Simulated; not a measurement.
Charge transition levels of V started on a Si site in β-Si3N4 (first site at 0.232, 0.406, 0.417 in fractions of the cell)

Supercell of 42 atoms (a = 7.625 Å, b = 7.625 Å, c = 8.731 Å, α = 90.00°, β = 90.00°, γ = 120.00°), the single k point (¼, ¼, ¼) without its symmetry partners, the program with PAW and plane waves, without spin–orbit coupling. Each charge state was relaxed with PBEsol; where several starts ran, each row takes the lowest. The valence top and gap of the host come from its small cell on a dense mesh, with the band extrema sought between the mesh points, lined up by the mean potential. Energies hold the monopole and alignment terms (assumed dielectric constant 8) and put the Fermi level at the host's valence top.

PBEsol (host gap 4.19 eV):

```tsv
charge	energy less that of q = +1 (eV)	moment (μB)	nearest atoms to the placed atom or the middle of the vacant sites (Å)
+1	0.000	0.0	N 1.79, N 1.79, N 1.80, N 1.80
0	1.104	1.0	N 1.83, N 1.83, N 1.84, N 1.87
−1	3.724	2.0	N 1.86, N 1.90, N 1.90, N 1.94
```

Task: Where do the PBEsol transition levels lie? A level (q/q′) is [E(q′) − E(q)]/(q − q′).

Result: Among the charges computed, from the valence top: (+1/0) at 1.10 eV; (0/−1) at 2.62 eV.

Vanadium on the Si site is amphoteric, with a deep donor level at 1.10 eV, low in the gap, and an acceptor level at 2.62 eV, somewhat above the middle. The levels are in normal order, so among the computed charges the neutral state is favoured between them and there is no negative-U behaviour.

The moments of 0.0, 1.0 and 2.0 μB suggest V(V) d⁰, V(IV) d¹ and V(III) d², with the added electrons entering V 3d states with parallel spins. In the roughly tetrahedral field of the Si site these are probably the e-derived orbitals, which are weakly V–N antibonding. Their filling, together with the weaker Coulomb attraction between N and the less oxidised metal, explains why the listed V–N distances lengthen with each electron. The separation of the levels reflects d–d repulsion, reduced by exchange, screening and lattice relaxation.

The host gap is smaller than experiment, as expected of a semilocal functional, so the acceptor's depth below the conduction band is less certain than the charge-state sequence.

Wall-clock times, where recorded: PBEsol single point (5 runs), 1.6 to 6.9 s each on 7 to 8 threads, plus one NVIDIA GB300 GPU for 2 of the runs; PBEsol relaxation (3 runs, 42 atoms), 22 to 29 s each on 7 threads. They ran on 7 to 8 threads of Arm Neoverse V2, plus one NVIDIA GB300 GPU for 2 of the runs. Launch command of the longest: `dft run in.yaml --threads 7 --pin off --max-ram 13300MiB --runs-dir r --events-out ev --progress --plain`. Each time covers all that its run computed. The machines were shared with other jobs. The program was a development build.
